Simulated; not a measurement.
# TlSbS₂ in 3 trial structures

TlSbS₂ was placed in 3 structures, borrowed from other compounds or built from prototypes, and relaxed with PBEsol and then r2SCAN+rVV10 in a plane-wave code, symmetry kept. Energies are static, from a final single point; gaps are the least over its mesh and special points. Computed values alone, no measurements; non-magnetic cells, some hypothetical.

```csv
start,ends in,volume (Å³/atom),"energy, r2SCAN+rVV10 (meV/atom)","gap, r2SCAN+rVV10 (eV)",shaken (PBEsol)
ordering on rocksalt,P4/nmm,25.62,19,0.46,falls 19 meV
RbScO2 type (No. 194),P6_3/mmc,25.36,0,0.19,returns (8 atoms)
ordering on rocksalt (b),P4/mmm,23.78,198,metal,falls 109 meV
```
Energies count from the lowest cell; the last column tells what a randomly displaced small cell does when relaxed without symmetry, which tests only the distortions that fit it.

Of the symmetric cells the lowest is the one started from RbScO2 type (No. 194), which ends in P6_3/mmc (No. 194), 19 meV an atom below the next (ordering on rocksalt). Other structures, not tried here, could lie lower.

The cells shaken are PBEsol's, whose volumes can differ from those tabled by ten per cent. The falls are PBEsol's, in meV an atom on the shaken cell's own mesh; a cell that falls isn't a minimum, and its place in the table may change once it distorts.

The cells in order of energy (the first three):
- RbScO2 type (No. 194): P6_3/mmc, 25.36 Å³ an atom. Tl is surrounded by 6 S at 3.15 Å; Sb is surrounded by 6 S at 2.76 Å; S is surrounded by 3 Sb at 2.76 Å and 3 Tl at 3.15 Å.
- ordering on rocksalt: P4/nmm, 25.62 Å³ an atom. Tl is surrounded by 4 S at 3.00 Å; S is surrounded by 1 Sb at 2.39 Å and 4 Tl at 3.00 Å; S is surrounded by 4 Sb at 2.80 Å; Sb is surrounded by 5 S at 2.39–2.80 Å.
- ordering on rocksalt (b): P4/mmm, 23.78 Å³ an atom. Around Tl lie 6 S at 2.87–2.88 Å; around S lie 4 Sb at 2.87 Å and 2 Tl at 2.88 Å; around Sb lie 6 S at 2.87–2.88 Å; around S lie 4 Tl at 2.87 Å and 2 Sb at 2.88 Å.

The lowest symmetric cell:
```xyz
8
Lattice="3.9849 0.0000 0.0000 -1.9924 3.4510 0.0000 0.0000 0.0000 14.7556" Properties=species:S:1:pos:R:3 pbc="T T T"
Tl    0.0000    2.3007   11.0667
Tl    1.9924    1.1503    3.6889
Sb    0.0000    0.0000    0.0000
Sb    0.0000    0.0000    7.3778
S     0.0000    2.3007    5.8452
S     1.9924    1.1503   13.2230
S     0.0000    2.3007    1.5326
S     1.9924    1.1503    8.9104
```

Spin-orbit coupling is left out; in compounds of Pb, Bi, Tl or Hg it can lower a gap by up to about 1 eV, split its edges or invert the bands.

Wall time of the runs with 4 to 8 atoms in the input: r2SCAN+rVV10 single point (3 runs), 13 to 18 s each; r2SCAN+rVV10 relaxation (3 runs), 33 to 46 s each; PBEsol relaxation (6 runs), 12 s to 2 min each. They ran on 2 to 4 threads of various AMD EPYC and Arm Neoverse processors. Launch command of the longest: `dft run input.yaml --threads 2 --pin off --max-ram 2211MiB --backend cpu --events-out ev --progress --plain --runs-dir out`. This isn't a like-for-like benchmark. The hosts were shared, and the program was a development build.
